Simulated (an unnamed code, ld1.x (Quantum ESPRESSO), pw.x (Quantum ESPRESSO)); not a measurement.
**W (Z = 74): does the ultrasoft potential hold in the solid?**

| Quantity | Value |
| --- | --- |
| Element | tungsten (W) |
| Generator | ld1.x (Quantum ESPRESSO) 7.5 |
| Type | ultrasoft |
| Functional | PBE |
| Relativity | scalar-relativistic |
| Frozen core | [Xe] 4f14 |
| Valence charge | 6 |
| Reference configuration | 5d4 6s2 6p0 |
| Partial waves | 6s (bound): rcut 2.80, rcutus 3.10 bohr; 6s channel at 0.75 Ry: rcut 2.80, rcutus 3.10 bohr; 6p (bound, empty): rcut 3.34, rcutus 3.88 bohr; 6p channel at 0.9 Ry: rcut 3.34, rcutus 3.88 bohr; 5d (bound): rcut 2.22, rcutus 2.62 bohr; 5d channel at 3.45 Ry: rcut 2.22, rcutus 2.62 bohr |
| Local potential | all-electron potential smoothed inside 2.98 bohr (lloc = -1) |
| Core correction | Bessel-smoothed model core inside 1.15 bohr |
| Augmentation charge | PSQ, inside the norm-conserving radii |

Atomic tests: cutoffs needed: 15 Ry and 21 Ry (the cutoffs (Ry, on a coarse ladder) from which the occupation-weighted sum of valence levels, in a spherical-Bessel basis at the reference potential, stays within 10 and 1 mRy of its value at 400 Ry); ghost test: no extra level below or beside the all-electron valence levels (s, p, d, f tested) (spherical-Bessel basis up to 400 Ry, 20 bohr box); largest excitation error: -573 meV (all-electron minus pseudo) for 5d2 6s0 6p0, out of 7 test configurations.

Crystal test: sc W in pw.x 7.5, no spin, 12³ k-points, Fermi–Dirac smearing 0.01 Ry, cutoffs 40/320 Ry. The reference is all-electron LAPW (unnamed code) with the same functional, mesh and smearing; V0 and B0 come from Birch–Murnaghan fits to the pressures at five volumes. Errors are pseudo minus all-electron; Δ is the rms difference of the E(V) curves that follow from these fits, minima aligned, over ±6 % about the mean V0. Mesh and smearing are coarse, so the numbers serve the comparison and aren't converged zero-temperature values; the lattice is a test structure that the element need not adopt.

All-electron: a0 = 2.638 Å (V0 = 18.36 Å³/atom), B0 = 216.4 GPa.

Problem. How far does the potential miss the all-electron equation of state?

Solution. mean pressure error (GPa): +10.09; a0 (Å): 2.679; a0 error (%): +1.54; B0 error (%): -4.5; Δ (meV/atom): 39.6. The largest radius (3.88 bohr) exceeds half the bond length (2.50 bohr), so the spheres overlap, which is one possible source of error among others. This is a poor potential for the solid.

```json
{"V (Å³/atom)": "17.612", "P all-electron (GPa)": "9.79", "P pseudo (GPa)": "21.43"}
{"V (Å³/atom)": "18.076", "P all-electron (GPa)": "3.46", "P pseudo (GPa)": "14.29"}
{"V (Å³/atom)": "18.539", "P all-electron (GPa)": "-2.09", "P pseudo (GPa)": "7.97"}
{"V (Å³/atom)": "19.002", "P all-electron (GPa)": "-6.95", "P pseudo (GPa)": "2.37"}
{"V (Å³/atom)": "19.466", "P all-electron (GPa)": "-11.21", "P pseudo (GPa)": "-2.59"}
```

Problem. At the middle volume, how do free energy and pressure move when the wave cutoff is lowered (ecutrho held at 320 Ry)?

Solution.

```tsv
cutoff (Ry)	shift of F (meV/atom)	shift of P (GPa)
18	+22.1	+0.08
24	+7.8	-0.32
32	+1.8	+0.03
```

The run at the middle volume (84 k-points, 7 iterations) took about 7.4 s on one core of a shared host (Neoverse-V1, 32 threads, 247 GiB, load 43).
